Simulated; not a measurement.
# Two states of VPbO$_{3}$

```yaml
crystal:
  lattice:
    - [3.82742, 0.00000, 0.00000]
    - [0.00000, 3.82742, 0.00000]
    - [0.00000, 0.00000, 3.82742]
  atoms:
    - { symbol: V, position: [0.00000, 0.00000, 0.00000] }
    - { symbol: O, position: [0.50000, 0.00000, 0.00000] }
    - { symbol: O, position: [0.00000, 0.50000, 0.00000] }
    - { symbol: O, position: [0.00000, 0.00000, 0.50000] }
    - { symbol: Pb, position: [0.50000, 0.50000, 0.50000] }
```

Single point with PBE, with U_eff = 4.33 eV on V d (all-electron-ortho-atomic projectors). Cutoff 420 eV, PAW datasets, 5×5×5 (shifted by 0.5, 0.5, 0.5 steps) k mesh, fermi-dirac filling (width 0.0399 eV).

State A: no moments (no spin polarisation). State B: V1 up (collinear spin).

Q: Which state is lower, and how do they differ?

A: State B is lower by 125.2 meV an atom at zero smearing; in free energy at this smearing B lies -124.5 meV an atom from A.

| state | free energy (meV/atom) | largest moment in a small sphere (μB) | net moment (μB/cell) | gap on mesh (eV) | pressure (GPa) | largest force (eV/Å) |
| --- | --- | --- | --- | --- | --- | --- |
| A | 124.5 | 0.00 | 0.00 | metal | 11.7 | 0.00 |
| B | 0.0 | 0.84 | 1.00 | 0.44 (under the smearing) | 16.5 | 0.00 |

Origin: a known structure type with other elements, at an estimated volume, so it need not be a known compound. Caveats: another magnetic order, which this cell may not hold, can open a gap; the k mesh is coarse if the cell is a metal; atoms or cell far from equilibrium; odd electron count without spin polarisation, so a magnetic state may lie lower.

Of two timed runs behind this (inputs of 5 atoms), the shorter took 52 s of wall time and the longer 70 s, on one thread (processor not recorded). The program was a development build.
